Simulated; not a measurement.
# Structure search for VTe4Mo

The calculation used DFT PBE, scalar-relativistic, plane waves, PAW. All cells share a 420 eV cutoff and Γ-centred k meshes spaced at most about 0.3 Å⁻¹ (about 0.25 or finer for metals, 2π included). Spin is collinear.

Energies over the elements count from the elements' standard structures at the same level, with no fitted energy shifts.

All energies are static (0 K, no zero-point motion). Only the structures computed here compete, so a lower one can exist. No dispersion correction is applied, so the spacing and binding between layers, chains or molecules are poorly described (P-6m2 at 27.9 Å³/atom, P-6m2 at 31.7 Å³/atom, P-3m1), and this can change margins and order among such cells. Spin–orbit coupling, which can matter for Te, is left out. The reference form of Te is held partly by dispersion forces, which this level lacks. The magnetic state reached may not be the lowest.

Invented guesses were relaxed alike, and ends that match in structure, energy and magnetic state were merged. ΔE counts from the first row. Coordination counts Te atoms around Mo and V (those within 1.25 times the shortest such distance or 1.15 times the sum of covalent radii, 1.27 where that leaves under three). The ends were matched against large subsets of the Crystallography Open Database and the Materials Project, so a missing match doesn't prove that a structure is unreported.

```tsv
#	reached from	type and space group	atoms	Å³/atom	coordination	ΔE (meV/atom)	gap on mesh (eV)	moments	in databases
1	V and Mo ordered on 2H molybdenite sites	P-6m2 (No. 187)	6	27.9	V 6, Mo 6	0	0.06	parallel, 1.0 μB	no match
2	V/Mo ordered on a cell of Te2Mo	P-6m2 (No. 187)	6	31.7	V 6, Mo 6	3	0.07	parallel, 1.0 μB	no match
3	V and Mo ordered on cadmium iodide sites	P-3m1 (No. 164)	6	27.9	V 6, Mo 6	89	0.00	parallel, 0.8 μB	no match
```

The lowest: Space group P-6m2 (No. 187), hexagonal, a = 3.579 Å, c = 15.063 Å. Around V lie 6 Te at 2.71 Å; around Te on its first site lie 3 V at 2.71 Å; Te on its second site has 3 Mo at 2.74 Å; Mo is surrounded by 6 Te at 2.74 Å. Its energy over the elements is −0.287 eV/atom. A negative formation energy is needed for stability but isn't enough: competing phases decide. An observed structure of this formula, if there is one, may be missing.

```cif
data_structure
_symmetry_space_group_name_H-M 'P-6m2'
_symmetry_Int_Tables_number 187
_cell_length_a 3.5795
_cell_length_b 3.5795
_cell_length_c 15.0634
_cell_angle_alpha 90.000
_cell_angle_beta 90.000
_cell_angle_gamma 120.000
_cell_volume 167.15
loop_
_atom_site_label
_atom_site_type_symbol
_atom_site_symmetry_multiplicity
_atom_site_Wyckoff_symbol
_atom_site_fract_x
_atom_site_fract_y
_atom_site_fract_z
_atom_site_occupancy
V1 V 1 f 0.66667 0.33333 0.50000 1
Te1 Te 2 h 0.33333 0.66667 0.38327 1
Te2 Te 2 i 0.66667 0.33333 0.88052 1
Mo1 Mo 1 c 0.33333 0.66667 0.00000 1
```

The second: Space group P-6m2 (No. 187), hexagonal, a = 3.578 Å, c = 17.139 Å. V is surrounded by 6 Te at 2.71 Å; Te on its first site is surrounded by 3 Mo at 2.74 Å; around Te on its second site lie 3 V at 2.71 Å; Mo has 6 Te at 2.74 Å. Counting Te atoms around Mo and V, the first and the second both have V 6, Mo 6. Cells relaxed within their symmetry can be saddle points.

```yaml
crystal:
  lattice:
    - [3.57751, 0.00000, 0.00000]
    - [-1.78876, 3.09821, 0.00000]
    - [0.00000, 0.00000, 17.13916]
  atoms:
    - { symbol: V, position: [0.00000, 0.00000, 0.00000] }
    - { symbol: Te, position: [0.33333, 0.66667, 0.39495] }
    - { symbol: Te, position: [0.33333, 0.66667, 0.89737] }
    - { symbol: Te, position: [0.33333, 0.66667, 0.10263] }
    - { symbol: Te, position: [0.33333, 0.66667, 0.60505] }
    - { symbol: Mo, position: [0.00000, 0.00000, 0.50000] }
```

Some candidate types were left out of the draw beforehand, so a known form may be missing.
